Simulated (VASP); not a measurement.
# CdSe in VASP: single point with PBE

Aim: the single point of CdSe with PBE.

All numbers are computed with VASP 6.6.1; they aren't measurements. Logs are shortened: lines on timing, memory, paths and dates and some standing lists are left out, and cuts for length are marked.

## 1. Starting point

The cell holds a slab with vacuum, 12 atoms: a = 4.381 Å, b = 6.196 Å, c = 24.953 Å, α = 90.00°, β = 90.00°, γ = 90.00°.

The cell was built by a generator and needn't be a form met in nature.

## 2. Single point, PBE

File INCAR:

```
PREC = Accurate
ENCUT = 520
EDIFF = 1E-6
ISMEAR = 0
SIGMA = 0.03
LREAL = False
LASPH = True
NELM = 100
ALGO = Fast
ISIF = 2
LWAVE = False
LCHARG = True
LDIPOL = True
IDIPOL = 3
DIPOL = 0.5 0.5 0.500
GGA = PE
LELF = True
LVHAR = True
LVACPOTAV = True
NBANDS = 66
```

File KPOINTS:

```
regular mesh
0
Gamma
  6 4 1
```

File POSCAR:

```
CdSe
1.0
    4.3813268040      0.0000000000      0.0000000000
    0.0000000000      6.1961317375      0.0000000000
    0.0000000000      0.0000000000     24.9533388489
Cd Se
6 6
Direct
    0.0000000000      0.0543893365      0.3019585200
    0.5000000000      0.4838409381      0.3624392203
    0.0000000000     -0.0132133003      0.4595458828
    0.5000000000      0.4867872988      0.5404540784
    0.0000000000     -0.0161577929      0.6375607680
    0.5000000000      0.5543907737      0.6980414632
    0.5000000000      0.2527715961      0.2729548339
    0.0000000000      0.7340738086      0.3709198311
    0.5000000000      0.2381345234      0.4533506312
    0.0000000000      0.7381349182      0.5466493868
    0.5000000000      0.2340750500      0.6290802231
    0.0000000000      0.7527728499      0.7270451613
```

Potentials or basis: VASP PAW PBE potentials, release 64 (Cd, Se).

Command:

```
> cat potpaw_PBE.64/Cd/POTCAR potpaw_PBE.64/Se/POTCAR > POTCAR
> mpirun -np 1 vasp_std > vasp.out
```

OUTCAR:

```text
PREC = Accurate
   ENCUT = 520
   EDIFF = 1E-6
   ISMEAR = 0
   LREAL = False
   LASPH = True
   NELM = 100
   ISIF = 2
   GGA = PE

 ion  position               nearest neighbor table
   1  0.000  0.054  0.302-   7 2.61   7 2.61   8 2.63   2 3.76   2 3.76
   2  0.500  0.484  0.362-   7 2.65   8 2.69   8 2.69   9 2.73   1 3.76   1 3.76
   3  0.000  0.987  0.460-  10 2.66   9 2.69   9 2.69   8 2.71
   4  0.500  0.487  0.540-   9 2.66  10 2.69  10 2.69  11 2.71
   5  0.000  0.984  0.638-  12 2.65  11 2.69  11 2.69  10 2.73   6 3.76   6 3.76
   6  0.500  0.554  0.698-  12 2.61  12 2.61  11 2.63   5 3.76   5 3.76
   7  0.500  0.253  0.273-   1 2.61   1 2.61   2 2.65
   8  0.000  0.734  0.371-   1 2.63   2 2.69   2 2.69   3 2.71
   9  0.500  0.238  0.453-   4 2.66   3 2.69   3 2.69   2 2.73
  10  0.000  0.738  0.547-   3 2.66   4 2.69   4 2.69   5 2.73
  11  0.500  0.234  0.629-   6 2.63   5 2.69   5 2.69   4 2.71
  12  0.000  0.753  0.727-   6 2.61   6 2.61   5 2.65

  LATTYP: Found a simple orthorhombic cell.
 ALAT       =     4.3813268040
 B/A-ratio  =     1.4142135510
 C/A-ratio  =     5.6953840618

  Lattice vectors:

 A1 = (   4.3813268040,   0.0000000000,   0.0000000000)
 A2 = (   0.0000000000,   6.1961317375,   0.0000000000)
 A3 = (   0.0000000000,   0.0000000000,  24.9533388489)

Analysis of symmetry for initial positions (statically):
=====================================================================
 Subroutine PRICEL returns:
 Original cell was already a primitive cell.

 Routine SETGRP: Setting up the symmetry group for a
 simple orthorhombic supercell.

 Subroutine GETGRP returns: Found  4 space group operations
 (whereof  2 operations were pure point group operations)
 out of a pool of  8 trial point group operations.

The static configuration has the point symmetry C_1h.
 The point group associated with its full space group is C_2v.

Analysis of symmetry for dynamics (positions and initial velocities):
=====================================================================
 Subroutine PRICEL returns:
 Original cell was already a primitive cell.

 Routine SETGRP: Setting up the symmetry group for a
 simple orthorhombic supercell.

 Subroutine GETGRP returns: Found  4 space group operations
 (whereof  2 operations were pure point group operations)
 out of a pool of  8 trial point group operations.

The dynamic configuration has the point symmetry C_1h.
 The point group associated with its full space group is C_2v.

 Subroutine INISYM returns: Found  4 space group operations
 (whereof  2 operations are pure point group operations),
 and found     1 'primitive' translations

----------------------------------------------------------------------------------------

                                     Primitive cell

  volume of cell :     677.4152

  direct lattice vectors                    reciprocal lattice vectors
     4.381326804  0.000000000  0.000000000     0.228241363  0.000000000  0.000000000
     0.000000000  6.196131738  0.000000000     0.000000000  0.161391017  0.000000000
     0.000000000  0.000000000 24.953338849     0.000000000  0.000000000  0.040074797

  length of vectors
     4.381326804  6.196131738 24.953338849     0.228241363  0.161391017  0.040074797

  position of ions in fractional coordinates (direct lattice)
     0.000000000  0.054389337  0.301958520
     0.500000000  0.483840938  0.362439220
     0.000000000  0.986786700  0.459545883
     0.500000000  0.486787299  0.540454078
     0.000000000  0.983842207  0.637560768
     0.500000000  0.554390774  0.698041463
     0.500000000  0.252771596  0.272954834
     0.000000000  0.734073809  0.370919831
     0.500000000  0.238134523  0.453350631
     0.000000000  0.738134918  0.546649387
     0.500000000  0.234075050  0.629080223
     0.000000000  0.752772850  0.727045161

  ion indices of the primitive-cell ions
   primitive index   ion index
                 1           1
                 2           2
                 3           3
                 4           4
                 5           5
                 6           6
                 7           7
                 8           8
                 9           9
                10          10
                11          11
                12          12

----------------------------------------------------------------------------------------

 KPOINTS: regular mesh

Automatic generation of k-mesh.
 Grid dimensions read from file:
 generate k-points for:    6    4    1

 Generating k-lattice:

  Cartesian coordinates                     Fractional coordinates (reciprocal lattice)
     0.038040227  0.000000000  0.000000000     0.166666667  0.000000000  0.000000000
     0.000000000  0.040347754  0.000000000     0.000000000  0.250000000  0.000000000
     0.000000000  0.000000000  0.040074797     0.000000000  0.000000000  1.000000000

  Length of vectors
     0.038040227  0.040347754  0.040074797

  Shift w.r.t. Gamma in fractional coordinates (k-lattice)
     0.000000000  0.000000000  0.000000000

 Subroutine IBZKPT returns following result:
 ===========================================

 Found     12 irreducible k-points:

 Following reciprocal coordinates:
            Coordinates               Weight
  0.000000  0.000000  0.000000      1.000000
  0.166667  0.000000  0.000000      2.000000
  0.333333  0.000000  0.000000      2.000000
  0.500000  0.000000  0.000000      1.000000
  0.000000  0.250000  0.000000      2.000000
  0.166667  0.250000  0.000000      4.000000
  0.333333  0.250000  0.000000      4.000000
  0.500000  0.250000  0.000000      2.000000
  0.000000  0.500000  0.000000      1.000000
  0.166667  0.500000  0.000000      2.000000
  0.333333  0.500000  0.000000      2.000000
  0.500000  0.500000  0.000000      1.000000
   k-points           NKPTS =     12   k-points in BZ     NKDIM =     12   number of bands    NBANDS=     66
   number of dos      NEDOS =    301   number of ions     NIONS =     12
   total plane-waves  NPLWV = 331776
   dimension x,y,z NGX =    36 NGY =   48 NGZ =  192
   dimension x,y,z NGXF=    72 NGYF=   96 NGZF=  384
   ions per type =               6   6
   NGX,Y,Z   is equivalent  to a cutoff of  13.66, 12.88, 12.79 a.u.
   NGXF,Y,Z  is equivalent  to a cutoff of  27.32, 25.76, 25.58 a.u.
 SYSTEM =  unknown system
   PREC   = accura    normal or accurate (medium, high low for compatibility)
   ISTART =      0    job   : 0-new  1-cont  2-samecut
   ICHARG =      2    charge: 1-file 2-atom 10-const
   ISPIN  =      1    spin polarized calculation?
   LNONCOLLINEAR =      F non collinear calculations
   LSORBIT =      F    spin-orbit coupling
   LASPH  =      T    aspherical Exc in radial PAW
   ENCUT  =  520.0 eV  38.22 Ry    6.18 a.u.   8.15 11.52 46.40*2*pi/ulx,y,z
   NELM   =    100;   NELMIN=  2; NELMDL= -5     # of ELM steps
   EDIFF  = 0.1E-05   stopping-criterion for ELM
   LREAL  =      F    real-space projection
   EDIFFG = 0.1E-04   stopping-criterion for IOM
   NSW    =      0    number of steps for IOM
   IBRION =     -1    ionic relax: 0-MD 1-quasi-New 2-CG
   NFREE  =      0    steps in history (QN), initial steepest desc. (CG)
   ISIF   =      2    stress and relaxation
   ISYM   =      2    0-nonsym 1-usesym 2-fastsym
   POTIM  = 0.5000    time-step for ionic-motion
   TEBEG  =    0.0;   TEEND  =   0.0 temperature during run
   PSTRESS=    0.0 pullay stress
   NELECT =     108.0000    total number of electrons
   NUPDOWN=      -1.0000    fix difference up-down
   EMIN   =  10.00;   EMAX   =-10.00  energy-range for DOS
   EFERMI =   0.00;   METHOD = LEGACY
   ISMEAR =     0;   SIGMA  =   0.03  broadening in eV -4-tet -1-fermi 0-gaus
   EFERMI_NEDOS =   21; number of points for ismear=-14 and -15
   IALGO  =     68    algorithm
   IMIX   =      4    mixing-type and parameters
     AMIX     =   0.40;   BMIX     =  1.00
     AMIX_MAG =   1.60;   BMIX_MAG =  1.00
  volume/ion in A,a.u.               =      56.45       380.95
  Fermi-wavevector in a.u.,A,eV,Ry     =   0.887696  1.677503 10.721456  0.788005
  Thomas-Fermi vector in A             =   2.009029
   LORBIT       =      0    0 simple, 1 ext, 2 COOP (PROOUT), +10 PAW based schemes
   GGA     = PE    functional components
   LHFCALC =     F    Hartree Fock is set to
   AEXX    =    0.0000 exact exchange contribution
   IVDW    =     0    specifies the selected vdW correction
   LEPSILON=     F    determine dielectric tensor
   LRPA    =     F    only Hartree local field effects (RPA)
 non-spin polarized calculation
 RMM-DIIS sequential band-by-band and
 Gauss-broadening in eV      SIGMA  =   0.03
  energy-cutoff  :      520.00
  volume of cell :      677.42
 maximum number of plane-waves:     18304
 NGX is ok and might be reduce to    36
   NGX = 17   NGY = 23   NGZ = 93

 number of electron     107.9999999 magnetization

 dipolmoment           0.000000      0.000000     -0.000001 electrons x Angstroem

 Free energy of the ion-electron system (eV)
  ---------------------------------------------------
  ext. energy  EPLUGINS =         0.00000000
  ---------------------------------------------------
  free energy    TOTEN  =       -32.09541728 eV

  energy without entropy =      -32.09541728  energy(sigma->0) =      -32.09541728

 E-fermi :  -2.2399     XC(G=0):  -5.0114

 val. band max:       -2.4281651462   @ k =   0.0000   0.0000   0.0000
 cond. band min:      -1.3102163923   @ k =   0.0000   0.0000   0.0000
 fundamental gap:      1.1179487539
 Fermi energy:        -2.2399356559

 k-point     1 :       0.0000    0.0000    0.0000
  band No.  band energies     occupation
      1     -14.6685      2.00000
      2     -14.5690      2.00000
      3     -14.3832      2.00000
      4     -14.2733      2.00000
      5     -14.1211      2.00000
      6     -14.1204      2.00000
[... 817 lines left out ...]
     65       3.6060      0.00000
     66       3.7107      0.00000

------------------------ aborting loop because EDIFF is reached ----------------------------------------

  FORCE on cell =-STRESS in cart. coord.  units (eV):
  Direction    XX          YY          ZZ          XY          YZ          ZX
  --------------------------------------------------------------------------------------
  -------------------------------------------------------------------------------------
  Total       -0.5824937      0.1093636      0.4612056      0.0000000      0.0000000      0.0000000
  in kB       -1.3776752      0.2586594      1.0908128      0.0000000      0.0000000      0.0000000
  external PRESSURE =      -0.0094010 kB  Pullay stress =       0.0000000 kB

 VOLUME and BASIS-vectors are now :
 -----------------------------------------------------------------------------
  energy-cutoff  :      520.00
  volume of cell :      677.42
      direct lattice vectors                 reciprocal lattice vectors
     4.381326804  0.000000000  0.000000000     0.228241363  0.000000000  0.000000000
     0.000000000  6.196131738  0.000000000     0.000000000  0.161391017  0.000000000
     0.000000000  0.000000000 24.953338849     0.000000000  0.000000000  0.040074797

 POSITION                                       TOTAL-FORCE (eV/Angst)
 -----------------------------------------------------------------------------------
      0.00000      0.33700      7.53487         0.000000     -0.005912     -0.003673
      2.19066      2.99794      9.04407         0.000000     -0.000141      0.004310
      0.00000      6.11426     11.46720         0.000000      0.000189     -0.000851
      2.19066      3.01620     13.48613         0.000000      0.000189      0.000851
      0.00000      6.09602     15.90927         0.000000     -0.000141     -0.004310
      2.19066      3.43508     17.41847         0.000000     -0.005912      0.003673
      2.19066      1.56621      6.81113         0.000000      0.013950     -0.042241
      0.00000      4.54842      9.25569         0.000000     -0.007654      0.004860
      2.19066      1.47551     11.31261         0.000000     -0.000432     -0.004371
      0.00000      4.57358     13.64073         0.000000     -0.000432      0.004371
      2.19066      1.45036     15.69765         0.000000     -0.007654     -0.004860
      0.00000      4.66428     18.14220         0.000000      0.013950      0.042241
 -----------------------------------------------------------------------------------
    total drift:                                0.000000      0.009123     -0.000069

  FREE ENERGIE OF THE ION-ELECTRON SYSTEM (eV)
  ---------------------------------------------------
  free  energy   TOTEN  =       -32.0954172771 eV

  energy  without entropy=      -32.0954172771  energy(sigma->0) =      -32.09541728

 vacuum level on the upper side and lower side of the slab         3.272         3.272
```

It took 14 min on 1 thread of Intel Xeon Platinum 8259CL at 2.50GHz (Skylake/Cascade Lake), shared host; peak memory 0.93 GiB.

What came out:

```yaml
Free_energy: -32.0954 eV
Largest_force: 0.044 eV/Å
Band_gap_on_the_k_mesh: 1.12 eV, direct
Ionisation_potential_of_the_upper_face: 5.70 eV
```

Forces in eV/Å, atoms in the order of the input:
```
Cd   0.000 -0.006 -0.004
Cd   0.000  0.000  0.004
Cd   0.000  0.000 -0.001
Cd   0.000  0.000  0.001
Cd   0.000  0.000 -0.004
Cd   0.000 -0.006  0.004
Se   0.000  0.014 -0.042
Se   0.000 -0.008  0.005
Se   0.000  0.000 -0.004
Se   0.000  0.000  0.004
Se   0.000 -0.008 -0.005
Se   0.000  0.014  0.042
```

PBE gaps usually lie below the measured ones, often by a third to a half.
